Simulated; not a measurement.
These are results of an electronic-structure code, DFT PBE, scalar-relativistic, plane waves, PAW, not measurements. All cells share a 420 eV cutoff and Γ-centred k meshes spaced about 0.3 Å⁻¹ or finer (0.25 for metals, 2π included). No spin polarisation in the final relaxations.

Each of these unrelaxed guesses is relaxed in cell and atoms within its symmetry. A guess keeps its type if space group and coordination stay and the shape of the cell changes little (axis ratios within about 15 %, angles within 6°); the volume may change.

1. Sn3S5

Space group P4/mmm (No. 123). a = 3.916 Å, b = 3.916 Å, c = 13.724 Å, α = 90.00°, β = 90.00°, γ = 90.00°
```
atom  site  symmetry       x       y       z
  Sn    2h       4mm  0.5000  0.5000  0.1250
  Sn    1b     4/mmm  0.0000  0.0000  0.5000
   S    2g       4mm  0.0000  0.0000  0.2500
   S    1a     4/mmm  0.0000  0.0000  0.0000
   S    2h       4mm  0.5000  0.5000  0.3750
```

2. GaP2

Space group R-3m:H (No. 166). a = 3.700 Å, b = 3.700 Å, c = 29.700 Å, α = 90.00°, β = 90.00°, γ = 120.00°
```
atom  site  symmetry       x       y       z
  Ga    6c        3m  0.3333  0.6667  0.9248
   P    6c        3m  0.3333  0.6667  0.8454
   P    6c        3m  0.6667  0.3333  0.9601
```

3. Li5Ge2N

Space group C2/m (No. 12). a = 6.981 Å, b = 4.042 Å, c = 6.974 Å, α = 90.00°, β = 109.24°, γ = 90.00°
```tsv
atom	site	symmetry	x	y	z
Li	4i	m	0.3746	0.0000	0.1234
Li	4i	m	0.8754	0.0000	0.6268
Li	2a	2/m	0.0000	0.0000	0.0000
Ge	4i	m	0.7495	0.0000	0.2477
N	2d	2/m	0.5000	0.0000	0.5000
```

Problem. Which guesses survive the relaxation?

Solution. Guess 2 keeps its type.

```tsv
guess	kept	start group	end group	V start (Å³/atom)	V end	b/a and c/a, end over start	nearest neighbours start	nearest neighbours end
1	no	P4/mmm	P4/mmm	26.3	25.4	1.00, 1.02	S 10, Sn 10	S 1/2, Sn 5/8
2	yes	R-3m	R-3m	19.6	21.3	1.00, 0.97	Ga 4, P 3/4	Ga 4, P 3/4
3	no	C2/m	R-3m	11.6	14.6	-	Ge 8, Li 8, N 8	Ge 9, Li 1/6, N 2
```

Neighbours count within 15 % of an atom's shortest distance; end groups are read at 0.02 Å (0.05 Å in metals).

Weakly bound directions are ill-defined at this level, which has no dispersion term (GaP2 R-3m). With atoms moved at random, Li5Ge2N R-3m came back. Without a clear test, and held by symmetry: Sn3S5 P4/mmm and GaP2 R-3m.

In counts of neighbours, a slash parts the counts of unlike sites.

Cost: 6 of the runs behind this (PBE cell relaxation; inputs of 6 to 8 atoms) took 16 s to 2.4 min of wall time each (median 96 s), on one thread of various AMD EPYC and Intel Xeon processors. Launch command: `dft run input.yaml --threads 1 --pin off --max-ram 2560MiB --backend cpu --events-out ev --progress --plain --runs-dir out`. The hosts were shared, and the program was a development build.
